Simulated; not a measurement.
# EuSi, relaxed from a CsCl-type start to space group P4/mmm (read at 0.02 Å)

Level of theory: DFT, PBE, scalar-relativistic, collinear spin; plane waves to 420 eV with PAW datasets, 10×10×5 k-mesh, Gaussian smearing of 0.05 eV. The datasets are the program's generated set soft_2.

```xyz
4
Lattice="3.3722 0.0000 0.0000 0.0000 3.3722 0.0000 0.0000 0.0000 8.2712" Properties=species:S:1:pos:R:3 pbc="T T T"
Eu    0.0000    0.0000    0.0000
Si    1.6861    1.6861    2.0678
Eu    0.0000    0.0000    4.1356
Si    1.6861    1.6861    6.2033
```

The start was a prototype's sites filled with these elements, not a measured cell.

Magnetic state: antiferromagnetic, site spin moments Eu 6.70, -6.70 μB.

The run above is the reference. The same cell was run again with other input settings; several of them aren't fit for production, so the rows show the settings' effect and aren't properties of the material.

| keys changed | outcome | ΔE (meV/atom) | P (GPa) | gap on the mesh (eV) | cell moment (μB) | largest force component (eV/Å) | SCF iterations | rough core-seconds | new warnings |
| --- | --- | --- | --- | --- | --- | --- | --- | --- | --- |
| none (reference) | converged | 0.0 | 0.0 | metal | 0.00 | 0.000 | – | – | – |
| scf.convergence.dr2_threshold: 1e-08; basis.ecutwfc: 420 → "450 eV"; scf.eigensolver.kind: "davidson" | converged | -0.8 | 0.0 | metal | 0.00 | 0.000 | 15 | 50 | anti translation declined; stress scf threshold loose |
| kpoints.mp_grid.grid: [10, 10, 5] → [15, 15, 8]; accuracy: "high"; kpoints.mp_grid.shift: [0.5, 0.5, 0.5] | converged | -2.3 | -0.2 | metal | 0.00 | 0.000 | 18 | 100 | anti translation declined |
| kpoints.mp_grid.grid: [10, 10, 5] → [5, 5, 2] | converged | 23.1 | -0.5 | metal | 0.00 | 0.000 | 13 | 9 | anti translation declined |
| hamiltonian.xc: "pbe" → "revpbe" | converged | – | 1.5 | metal | 0.00 | 0.000 | 13 | 40 | anti translation declined |
| scf.convergence.dr2_threshold: 1e-09 | converged | 0.0 | 0.0 | metal | 0.00 | 0.000 | 15 | 40 | anti translation declined; stress scf threshold loose |

ΔE is the energy with the smearing extrapolated to zero. It is left out where the change alters the Hamiltonian or the spin treatment. The varied runs start from atomic densities (corrected by the program's trained start where that serves), with the default search for lower states unless a row changes it, while the reference went on from a saved state, so a magnet may end in another state whatever the setting.

Problem. What happens with these changes: kpoints.mp_grid.grid: [10, 10, 5] → [12, 12, 6]?

Solution. outcome converged, ΔE (meV/atom) -2.7, P (GPa) -0.2, gap on the mesh (eV) metal, cell moment (μB) 0.00, largest force component (eV/Å) 0.000, SCF iterations 12, rough core-seconds 60, new warnings anti translation declined.

Problem. What happens with these changes: basis.ecutwfc: 420 → "40.4 Ry"?

Solution. outcome converged, ΔE (meV/atom) -1.8, P (GPa) 0.0, gap on the mesh (eV) metal, cell moment (μB) 0.00, largest force component (eV/Å) 0.000, SCF iterations 13, rough core-seconds 60, new warnings anti translation declined.

2 further runs (cut off, refused for memory, with changed atoms or starts, or in doubt) are left out.

At this volume the pressure is -0.05 GPa.

Of the reference: Without a U the 4f levels of Eu lie too near the Fermi level, so their share of the states there, and what hangs on it, is overstated. No spin–orbit coupling, a notable omission for heavy elements. The run wasn't fully tested for a lower electronic state. Site moments are of spin, integrated over atomic spheres.

Hardware for the timed runs behind this: 2 threads of Arm Neoverse V2. The hosts were shared, and the program was a development build.
